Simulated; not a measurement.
# Competing defect configurations in rocksalt SnTe, charge 0

Calculated with an electronic-structure code (density functional theory, PAW, plane waves); no spin–orbit coupling unless a column names it. Supercell Te32Sn32, charge 0, a = 12.569 Å, b = 12.569 Å, c = 12.569 Å, α = 90.00°, β = 90.00°, γ = 90.00°, the single k point (¼, ¼, ¼) without its symmetry partners. All starts hold the same atoms, so total energies compare directly. Each was relaxed with PBEsol in a fixed cell.

Starts (places in fractions of the cell):
- start 1: Sn started on a Te site and Te started on a Sn site, 5.44 Å apart on the ideal sites at (0.250, 0.500, 0.500; 0.000, 0.250, 0.250)
- start 2: Sn started on a Te site and Te started on a Sn site, 9.43 Å apart on the ideal sites at (0.250, 0.500, 0.500; 0.000, 0.000, 0.000)
- start 3: Sn started on a Te site and Te started on a Sn site, 3.14 Å apart on the ideal sites at (0.250, 0.500, 0.500; 0.000, 0.500, 0.500)

Problem. Which start is likely to end lowest, and by about how much?

Solution. PBEsol: start 3, by 0.87 eV over the next.

```
  start  PBEsol energy above the lowest (eV)  moment (μB; PBEsol)        nearest atoms at the end (Å)
start 1                                 0.87                  0.0  Sn 2.93, Sn 2.93, Sn 2.93, Sn 3.10
start 2                                 1.05                  0.0  Sn 2.93, Sn 2.94, Sn 2.94, Sn 3.04
start 3                                 0.00                  0.0  Te 2.74, Sn 3.00, Sn 3.00, Sn 3.13
```

By PBEsol the Boltzmann weight of the second against the lowest is about 4e-05 at 1000 K, before site counts and vibrations. These cells hold the atoms of the perfect crystal, which lies lower still; ends that have partly healed gain by that.

Nearest atoms count from the first placed atom, else from the first vacant site. Each end is a point of small forces, not tested as a minimum, and a lower structure may exist that no start reached.

Timing: 3 timed runs behind this (PBEsol relaxation; inputs of 64 atoms) took 14 to 29 s of wall time each, on one NVIDIA GB200 GPU, with 8 threads of Arm Neoverse V2. Launch command: `dft run in.yaml --threads 8 --pin off --max-ram 118750MiB --runs-dir r --events-out ev --progress --plain --backend cuda --devices 0, --max-vram 170GiB`. The hosts were shared, and the program was a development build.
